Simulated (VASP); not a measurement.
A run of VASP 6.6.1 is set up as follows.

The input INCAR:

```
PREC = Accurate ; ENCUT = 520
EDIFF = 1E-6 ; ISMEAR = 1
SIGMA = 0.1 ; LREAL = False
LASPH = True ; NELM = 100
ALGO = Normal ; ISIF = 2
LWAVE = False ; LCHARG = True
GGA = PE ; LVHAR = True
KPAR = 8
```

KPOINTS

```
Automatic mesh
0
Gamma
  6 6 1
```

POSCAR

```
Pd                                      
1.0
    2.7849541900      0.0000000000      0.0000000000
   -1.3924771500      2.4118411400      0.0000000000
    0.0000000000      0.0000000000     25.0804102723
  Pd            
    11
Direct
     0.0000000000000000    0.0000000000000000    0.0004520398767542
     0.3333330000000032    0.6666669999999968    0.0916869839580407
     0.6666669999999968    0.3333330000000032    0.1822872192779979
     0.0000000000000000    0.0000000000000000    0.2730124936961729
     0.3333330000000032    0.6666669999999968    0.3637347366433137
     0.6666669999999968    0.3333330000000032    0.4545454399999969
     0.0000000000000000    0.0000000000000000    0.5453561333566862
     0.3333330000000032    0.6666669999999968    0.6360783763038272
     0.6666669999999968    0.3333330000000032    0.7268036507220019
     0.0000000000000000    0.0000000000000000    0.8174038860419591
     0.3333330000000032    0.6666669999999968    0.9086388301232459
```

Potentials or basis: VASP PAW PBE potentials, release 64 (Pd).

The run is started by

```bash
$ cat potpaw_PBE.64/Pd/POTCAR > POTCAR
$ mpirun -np 8 vasp_std > vasp.out
```

(1) What does it give for the largest force?

(2) What does it give for the band gap on the k mesh?

(3) Predict the pressure.

Results:

(1) 0.039 eV/Å.

(2) none (metal or under the smearing width).

(3) -0.8 GPa.

Caveat: the k mesh is coarse (spacing up to 0.43 Å⁻¹), so the values aren't converged.

The PBE single point behind this (11 atoms in its input) took 34 s (wall time) on 8 MPI ranks of AMD EPYC 9R45 (Zen 5). The host was shared with other jobs, which can slow a run.
